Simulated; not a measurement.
## Energy ranking of Ge4I structures

Level of theory: DFT PBE, scalar-relativistic, plane waves, PAW. All cells share a 420 eV cutoff and Γ-centred k meshes spaced at most about 0.3 Å⁻¹ (about 0.25 or finer for metals, 2π included). No spin polarisation.

The zero of energy is the elements' standard structures at the same level; no fitted shifts are applied.

Temperature and zero-point effects are left out. Larger cells and other orderings weren't all tried, so the list isn't exhaustive. For metals, differences of a few meV/atom aren't resolved. Weakly bound directions are ill-defined at this level, which has no dispersion term (C2/m, P6mm), and this can change margins and order among such cells. Spin–orbit coupling, which can matter for I, is left out. The reference form of I is held partly by dispersion forces, which this level lacks.

Invented guesses were relaxed alike, and ends that match in structure were merged. ΔE counts from the first row. Coordination counts Ge atoms around I (those within 1.25 times the shortest such distance or 1.15 times the sum of covalent radii; a plus sign parts nearer from farther groups; the shortest distance is added where it is long for a bond). The ends were matched against large subsets of the Crystallography Open Database and the Materials Project, so a missing match doesn't prove that a structure is unreported.

| # | reached from | type and space group | atoms | Å³/atom | coordination | ΔE (meV/atom) | gap on mesh (eV) | in databases |
| --- | --- | --- | --- | --- | --- | --- | --- | --- |
| 1 | OsO4 type (C2), changed on relaxing | Imm2 (No. 44) | 5 | 27.0 | I 2 | 0 | 0.00 | no match |
| 2 | In4Pb type (C2/m) | C2/m (No. 12) | 5 | 25.4 | I 6+2 from 4.0 Å | 216 | 0.00 | no match |
| 3 | random cell | P6mm (No. 183) | 5 | 34.1 | I 1 | 219 | 0.00 | no match |
| 4 | random cell | R-3m (No. 166) | 5 | 31.6 | I 6 from 3.3 Å | 260 | 0.00 | no match |
| 5 | random cell | P4/mmm (No. 123) | 5 | 43.7 | I 8 from 3.5 Å | 358 | 0.00 | no match |
| 6 | CrGa4 type (Im-3m) | Im-3m (No. 229) | 5 | 29.1 | I 8 | 806 | 0.00 | no match |

The lowest: Space group Imm2 (No. 44), orthorhombic, a = 4.499 Å, b = 9.773 Å, c = 6.140 Å. Around Ge on its first site lie 3 Ge at 2.56–2.58 Å and 1 I at 2.82 Å; Ge on its second site has 4 Ge at 2.56–2.59 Å; I is surrounded by 2 Ge at 2.82 Å. Its energy over the elements is +0.16 eV/atom. It can't be a ground state, since the elements alone are lower. An observed structure of this formula, if there is one, may be missing.

Space group Imm2 (No. 44). a = 4.499 Å, b = 9.773 Å, c = 6.140 Å, α = 90.00°, β = 90.00°, γ = 90.00°
```json
{"atom": "Ge", "site": "4d", "symmetry": "m..", "x": "0.5000", "y": "0.2117", "z": "0.1969"}
{"atom": "Ge", "site": "4d", "symmetry": "m..", "x": "0.5000", "y": "0.3674", "z": "0.8609"}
{"atom": "I", "site": "2b", "symmetry": "mm2", "x": "0.5000", "y": "0.0000", "z": "0.8841"}
```

The second: Space group C2/m (No. 12), monoclinic, a = 5.492 Å, b = 3.563 Å, c = 13.040 Å, β = 95.0°. Around Ge on its first site lie 3 Ge at 2.71 Å; Ge on its second site has 6 Ge at 2.71–2.83 Å; I has 4 I at 3.27 Å and 2 I at 3.56 Å. Counting Ge atoms around I, the first has I 2 and the second has I 6+2 from 4.0 Å. The first holds Ge–Ge bonds in all directions (shortest 2.56 Å); in the second the shortest Ge–Ge distance is 2.71 Å, near bonding range too. Cells relaxed within their symmetry can be saddle points. Some candidate types were left out of the draw beforehand, so a known form may be missing.
